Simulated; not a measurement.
Theory: DFT PBE, scalar-relativistic, plane waves, PAW. All cells share a 420 eV cutoff and Γ-centred k meshes spaced about 0.3 Å⁻¹ or finer (0.25 for metals, 2π included). No spin polarisation.

Relaxed structures of Mg3Zr2CuSi3, with energies over the first row. Coordination counts Si atoms around Cu, Mg and Zr (those within 1.25 times the shortest such distance or 1.15 times the sum of covalent radii, 1.27 where that leaves under three; a plus sign parts nearer from farther groups; the shortest distance is added where it exceeds 1.18 times the sum of covalent radii).

| # | form | sites | V (Å³/atom) | coordination | ΔE (meV/atom) |
| --- | --- | --- | --- | --- | --- |
| 1 | P6_3/mcm | Mg 6g; Zr 4d; Si 6g; Cu 2b | 18.1 | Mg 3+2, Zr 6, Cu 6 from 3.5 Å | 0 |
| 2 | P-6m2 | Mg 3k; Zr 1b, 1c; Si 3j; Cu 1a | 18.6 | Mg 4 from 3.0 Å, Zr 6, Cu 3 | 340 |

A further structure, relaxed alike:

```
Mg Zr Si Cu
1.0
     7.70390    0.00000    0.00000
    -3.85195    6.67177    0.00000
     0.00000    0.00000    3.13384
Mg Zr Si Cu
3 2 3 1
Direct
  0.25422 0.00000 0.00000
  0.74578 0.74578 0.00000
  0.00000 0.25422 0.00000
  0.66667 0.33333 0.00000
  0.33333 0.66667 0.00000
  0.62540 0.00000 0.50000
  0.00000 0.62540 0.50000
  0.37460 0.37460 0.50000
  0.00000 0.00000 0.50000
```

Question: Place it among the others.

Answer: It falls between rows 1 and 2, 144 meV/atom above row 1, with space group P-62m (No. 189) and 17.9 Å³/atom. Counting Si atoms around Cu, Mg and Zr, this cell has Mg 6 from 3.0 Å, Zr 6, Cu 3 from 2.9 Å and row 1 has Mg 3+2, Zr 6, Cu 6 from 3.5 Å. Mg is surrounded by 2 Cu at 2.51 Å, 2 Zr at 2.92 Å, 4 Si at 2.99 Å, 2 Mg at 3.13 Å and 2 Si at 3.26 Å; Zr is surrounded by 6 Si at 2.89 Å, 3 Mg at 2.92 Å and 2 Zr at 3.13 Å; around Si lie 1 Cu at 2.89 Å, 4 Zr at 2.89 Å, 4 Mg at 2.99 Å, 2 Si at 3.13 Å and 2 Mg at 3.26 Å; Cu has 6 Mg at 2.51 Å, 3 Si at 2.89 Å and 2 Cu at 3.13 Å.

Trial moments fell under 0.15 μB along the way in P6_3/mcm, P-62m and P-6m2; another start might hold them. Cells relaxed within their symmetry can be saddle points.

Wall times with 9 to 18 atoms in the input, where recorded: PBE single point (3 runs), 23 to 65 s each; PBE cell relaxation (3 runs), 2 to 7.5 min each. They ran on one thread of AMD EPYC 7R43 (Zen 3). Launch command: `dft run input.yaml --threads 1 --pin off --max-ram 2560MiB --backend cpu --events-out ev --progress --plain --runs-dir out`. Each time covers all that its run computed. The hosts were shared with other jobs. The program was a development build.
